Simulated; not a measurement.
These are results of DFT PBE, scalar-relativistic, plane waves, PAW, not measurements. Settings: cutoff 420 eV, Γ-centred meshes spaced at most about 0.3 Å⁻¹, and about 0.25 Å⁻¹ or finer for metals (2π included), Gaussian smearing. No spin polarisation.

Temperature and zero-point effects are left out.

Question: Order these relaxed structures of Na2B3 by energy, lowest first, with the energy over the lowest of them.
1.

```
Na B
1.0
     8.19211    0.00000    0.00000
     0.00000    8.19211    0.00000
     0.00000    0.00000    1.90461
Na B
4 6
Direct
  0.28478 0.78478 0.00000
  0.21522 0.28478 0.00000
  0.71522 0.21522 0.00000
  0.78478 0.71522 0.00000
  0.00000 0.00000 0.00000
  0.50000 0.50000 0.00000
  0.07218 0.57218 0.50000
  0.42782 0.07218 0.50000
  0.92782 0.42782 0.50000
  0.57218 0.92782 0.50000
```

2.

```
Na B
1.0
     2.98650    0.00000    0.00000
    -1.49325    2.58639    0.00000
     0.00000    0.00000    8.67434
Na B
2 3
Cartesian
  1.4933 0.8621 6.9746
  0.0000 1.7243 1.6997
  0.0000 1.7243 4.8337
  1.4933 0.8621 3.8406
  0.0000 0.0000 4.3372
```

Answer: 2 (0 meV/atom), 1 (821 meV/atom). Forms: cell 2 P-3m1; cell 1 P4/mbm. Counting B atoms around Na (those within 1.25 times the shortest such distance or 1.15 times the sum of covalent radii; a plus sign parts nearer from farther groups): cell 2 has Na 3+4; cell 1 has Na 8. Cell 2 holds B–B nets (shortest 1.79 Å); cell 1 holds B–B chains (shortest 1.67 Å). Both come from invented guesses. Even the lowest of the cells shown lies +0.44 eV/atom against the elements.

Cells relaxed within their symmetry can be saddle points. Some types were kept out of the candidates beforehand, so the set may lack a known form.
